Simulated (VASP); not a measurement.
# Cr: work function with PBEsol

The system is Cr, a slab with vacuum.

```
Cr
1.0
     3.84458    0.00000    0.00000
     0.00000    5.43706    0.00000
     0.00000    0.00000   30.33807
Cr
16
Direct
  0.00000 0.75000 0.40057
  0.50000 0.50000 0.40057
  0.00000 0.25000 0.40057
  0.50000 0.00000 0.40057
  0.00000 0.50000 0.46622
  0.50000 0.25000 0.46622
  0.00000 0.00000 0.46622
  0.50000 0.75000 0.46622
  0.00000 0.25000 0.53379
  0.50000 0.00000 0.53379
  0.00000 0.75000 0.53379
  0.50000 0.50000 0.53379
  0.00000 0.00000 0.59943
  0.50000 0.75000 0.59943
  0.00000 0.50000 0.59943
  0.50000 0.25000 0.59943
```

The cell was built by a generator and needn't be a form met in nature.

- Program: VASP 6.6.1
- Task: work function
- Functional: PBEsol
- Potentials or basis: VASP PAW PBE potentials, release 64 (Cr_pv)
- Cutoff: 520 eV
- k mesh: 9 × 6 × 1
- Occupations: methfessel-paxton, width 0.1 eV
- Spin: no spin polarisation
- Dipole correction: yes
- Further INCAR settings: ALGO = Normal; EDIFF = 1e-07

```json
{
 "Largest force": "0.017 eV/Å",
 "Band gap on the k mesh": "none (metal or under the smearing width)",
 "Work function of the upper face": "5.14 eV",
 "Work function of the lower face": "5.17 eV"
}
```

Forces on the atoms (eV/Å):
```
Cr   0.000  0.000 -0.004
Cr   0.000  0.000 -0.004
Cr   0.000  0.000 -0.004
Cr   0.000  0.000 -0.004
Cr   0.000  0.000  0.017
Cr   0.000  0.000  0.017
Cr   0.000  0.000  0.017
Cr   0.000  0.000  0.017
Cr   0.000  0.000 -0.017
Cr   0.000  0.000 -0.017
Cr   0.000  0.000 -0.017
Cr   0.000  0.000 -0.017
Cr   0.000  0.000  0.004
Cr   0.000  0.000  0.004
Cr   0.000  0.000  0.004
Cr   0.000  0.000  0.004
```

Levels at points of the mesh, in eV from the Fermi level:
```
           k point  band 94  band 95  band 96  band 97  band 98  band 99
(0.00, 0.00, 0.00)    -0.72    -0.38    -0.36     0.14     0.14     0.16
(0.00, 0.50, 0.00)    -0.51    -0.05    -0.05     0.11     0.11     0.24
```

Run time: 18 min on 4 MPI ranks on AMD EPYC 7R13 Processor (Zen 3), with other jobs on the host, peak memory 1.2 GiB a rank.

Caveat: the PAW data sets were made with another functional, which shifts forces and pressure a little; the run has no spin polarisation. Spin polarisation is off, so any magnetic state and its effect on volume and gap are missing.
